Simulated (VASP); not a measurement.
Ni2Ge:

```xyz
6
Lattice="4.1230 0.0000 0.0000 -2.0615 3.5706 0.0000 0.0000 0.0000 5.0507" Properties=species:S:1:pos:R:3 pbc="T T T"
Ni    0.0000    2.3804    3.7881
Ni    2.0615    1.1902    1.2627
Ni    0.0000    0.0000    0.0000
Ni    0.0000    0.0000    2.5254
Ge    0.0000    2.3804    1.2627
Ge    2.0615    1.1902    3.7881
```

The cell was built by a generator and needn't be a form met in nature.

```yaml
Program: VASP 6.6.1
Task: relaxation of cell and atoms
Functional: PBE
Potentials_or_basis: VASP PAW PBE potentials, release 64 (Ni, Ge_d)
Cutoff: 520 eV
k_mesh: 5 × 5 × 4
Occupations: gaussian, width 0.15 eV
Spin: collinear spin, ferromagnetic start
Starting_moments: "[1.0, 1.0, 1.0, 1.0, 0.0, 0.0] μB"
```

At the start: pressure -6.7 GPa; volume 12.39 Å³/atom.

Question: How do energy, volume and symmetry change on relaxing?

Answer: Over 5 steps the energy falls by 14.6 meV/atom and the volume is 11.93 Å³/atom (-3.7 %); space group P6_3/mmc (No. 194, to 0.05 Å); moment 0.00 μB per cell.

The path:
```
step  energy change (eV)  largest force (eV/Å)  pressure (GPa)  volume (Å³)
   1              0.0000                0.0000           -6.75        74.36
   2             -0.0206                0.0000            7.22        68.87
   3             -0.0772                0.0000            0.76        71.41
   4             -0.0773                0.0000            1.41        71.35
   5             -0.0874                0.0000            0.36        71.61
```

Final structure:
```cif
data_structure
_symmetry_space_group_name_H-M 'P 1'
_symmetry_Int_Tables_number 1
_cell_length_a 4.0313
_cell_length_b 4.0313
_cell_length_c 5.0882
_cell_angle_alpha 90.000
_cell_angle_beta 90.000
_cell_angle_gamma 120.000
_cell_volume 71.61
loop_
_atom_site_label
_atom_site_type_symbol
_atom_site_fract_x
_atom_site_fract_y
_atom_site_fract_z
_atom_site_occupancy
Ni1 Ni 0.33333 0.66667 0.75000 1
Ni2 Ni 0.66667 0.33333 0.25000 1
Ni3 Ni 0.00000 0.00000 0.00000 1
Ni4 Ni 0.00000 0.00000 0.50000 1
Ge1 Ge 0.33333 0.66667 0.25000 1
Ge2 Ge 0.66667 0.33333 0.75000 1
```

The PBE cell relaxation behind this (6 atoms in its input) took 61 s (wall time) on 2 MPI ranks of Intel Xeon 6975P-C (Granite Rapids). Launch command: `mpirun -np 2 vasp_std > vasp.out`. The host was shared with other jobs, which can slow a run.
